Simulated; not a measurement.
**Calculated gradients around a point defect for Si3N4 with Al replacing Si**

Defect: Al replacing Si, cell charge -1, 42 atoms; a supercell of Si3N4 (space group P6_3) built from a COD entry, with the ions relaxed around the defect (PBE).

```xyz
42
Lattice="7.5950 0.0000 0.0000 -3.7975 6.5775 0.0000 0.0000 0.0000 8.7069" Properties=species:S:1:pos:R:3 pbc="T T T"
Al    5.1470    1.1218    0.9456
Si    5.1863    1.1245    3.8535
Si    5.1855    1.1252    6.7446
Si    1.5916    5.0538    2.4147
Si    1.6100    5.0397    5.2983
Si    1.5911    5.0543    8.1822
Si    3.9924    3.9198    0.9453
Si    4.0320    3.8921    3.8450
Si    4.0315    3.8926    6.7528
Si   -1.3634    5.4407    2.3951
Si   -1.3678    5.4378    5.2983
Si   -1.3639    5.4408    8.2013
Si    2.1927    1.5531    0.9448
Si    2.2107    1.5352    3.8473
Si    2.2104    1.5349    6.7496
Si   -0.2267    2.6719    2.3854
Si   -0.2220    2.6772    5.2982
Si   -0.2270    2.6720    8.2112
N    -0.9806    2.2029    0.9449
N    -1.0294    2.1842    3.8525
N    -1.0302    2.1848    6.7441
N     5.1933    0.1514    2.4839
N     5.2383    0.1849    5.2991
N     5.1918    0.1517    8.1140
N     2.4183    4.6488    0.9449
N     2.4354    4.5546    3.8557
N     2.4352    4.5552    6.7412
N     4.8175    4.4308    2.3964
N     4.8318    4.4088    5.2988
N     4.8179    4.4304    8.2011
N    -1.4022    6.3941    0.9446
N    -1.4143    6.3862    3.8524
N    -1.4133    6.3863    6.7440
N     1.3559    1.9651    2.4117
N     1.3651    1.9724    5.2985
N     1.3555    1.9651    8.1850
N    -0.0025    4.3850   -0.5242
N    -0.0022    4.3851    2.4138
N     0.0066    4.3920    5.2975
N     3.7250    2.2553    0.9457
N     3.8123    2.1819    3.8632
N     3.8117    2.1824    6.7349
```

Atoms are numbered from 1 in the order listed; like atoms form one site, named after its first atom.

The defect sits at fractional position (0.7630, 0.1706, 0.1086).

Computed with an electronic-structure code: DFT, r2SCAN, plane waves and PAW, scalar-relativistic, 500 eV cutoff, Γ-centred 3×3×2 k-points, Fermi–Dirac smearing 0.01 eV, cell charge -1.

Conventions: |V_zz| ≥ |V_yy| ≥ |V_xx|, η = (V_xx − V_yy)/V_zz, C_Q = eQV_zz/h.

Moments used: Q(27Al) = 146.6 mb; Q(14N) = 20.44 mb. A dash for C_Q marks nuclei without such a moment.

(1) What gradients do the nuclei at and around the defect feel?

Results:

(1) The run is not spin-polarised.

```json
{"site": "Al", "atoms alike": "1", "distance (Å)": "0.00", "to the next image (Å)": "7.59", "V_zz (10²¹ V/m²)": "0.91", "η": "0.12", "C_Q (MHz)": "3.21"}
{"site": "N40", "atoms alike": "1", "distance (Å)": "1.82", "to the next image (Å)": "5.94", "V_zz (10²¹ V/m²)": "-3.38", "η": "0.97", "C_Q (MHz)": "-1.67"}
{"site": "N24", "atoms alike": "1", "distance (Å)": "1.82", "to the next image (Å)": "6.92", "V_zz (10²¹ V/m²)": "-3.10", "η": "0.86", "C_Q (MHz)": "-1.53"}
{"site": "N22", "atoms alike": "1", "distance (Å)": "1.82", "to the next image (Å)": "6.92", "V_zz (10²¹ V/m²)": "-3.10", "η": "0.86", "C_Q (MHz)": "-1.53"}
{"site": "N19", "atoms alike": "1", "distance (Å)": "1.82", "to the next image (Å)": "5.97", "V_zz (10²¹ V/m²)": "-3.58", "η": "0.91", "C_Q (MHz)": "-1.77"}
{"site": "Si3", "atoms alike": "1", "distance (Å)": "2.91", "to the next image (Å)": "5.80", "V_zz (10²¹ V/m²)": "-1.81", "η": "0.68", "C_Q (MHz)": "–"}
{"site": "Si2", "atoms alike": "1", "distance (Å)": "2.91", "to the next image (Å)": "5.80", "V_zz (10²¹ V/m²)": "-1.81", "η": "0.67", "C_Q (MHz)": "–"}
{"site": "Si13", "atoms alike": "1", "distance (Å)": "2.99", "to the next image (Å)": "4.66", "V_zz (10²¹ V/m²)": "2.25", "η": "0.98", "C_Q (MHz)": "–"}
{"site": "Si7", "atoms alike": "1", "distance (Å)": "3.03", "to the next image (Å)": "4.61", "V_zz (10²¹ V/m²)": "-2.20", "η": "0.33", "C_Q (MHz)": "–"}
{"site": "Si4", "atoms alike": "1", "distance (Å)": "3.04", "to the next image (Å)": "5.50", "V_zz (10²¹ V/m²)": "-1.04", "η": "0.70", "C_Q (MHz)": "–"}
{"site": "Si6", "atoms alike": "1", "distance (Å)": "3.04", "to the next image (Å)": "5.50", "V_zz (10²¹ V/m²)": "-1.04", "η": "0.69", "C_Q (MHz)": "–"}
{"site": "N31", "atoms alike": "1", "distance (Å)": "3.05", "to the next image (Å)": "5.02", "V_zz (10²¹ V/m²)": "-4.95", "η": "0.08", "C_Q (MHz)": "-2.45"}
{"site": "Si11", "atoms alike": "1", "distance (Å)": "5.61", "to the next image (Å)": "5.61", "V_zz (10²¹ V/m²)": "1.03", "η": "0.32", "C_Q (MHz)": "–"}
{"site": "N35", "atoms alike": "1", "distance (Å)": "5.83", "to the next image (Å)": "5.83", "V_zz (10²¹ V/m²)": "-4.92", "η": "0.04", "C_Q (MHz)": "-2.43"}
```

The nearest sites are listed, then the nearest (where missing) and the farthest of each element: 14 of 42 sites, with |V_zz| up to 5.02 on the others.

In the pure host the sites of N and Si aren't cubic and carry a gradient already, which isn't given here, so their values aren't the defect's effect alone.

The impurity has 4 N at 1.82 Å.

The defect repeats with the cell of 42 atoms, so it feels its images. Si11 and N35 lie about as near to a second image as to the first, so V_zz and η there (zeros too) aren't those beside a lone defect. A uniform background compensates the cell's charge. With these PAW files V_zz is typically within 2 to 3 % of all-electron values, but misses above 10 % occur on Al. Where η is near 1 the sign of V_zz means little.

Hardware: 1 thread of Arm Neoverse V2 (aarch64; 8 cores open to the job, memory cap 3.0 GiB, no GPU), a shared host with a load of 0.6 a core. Wall time 3.8 min, CPU time 3.8 min, peak memory 1.7 GiB.
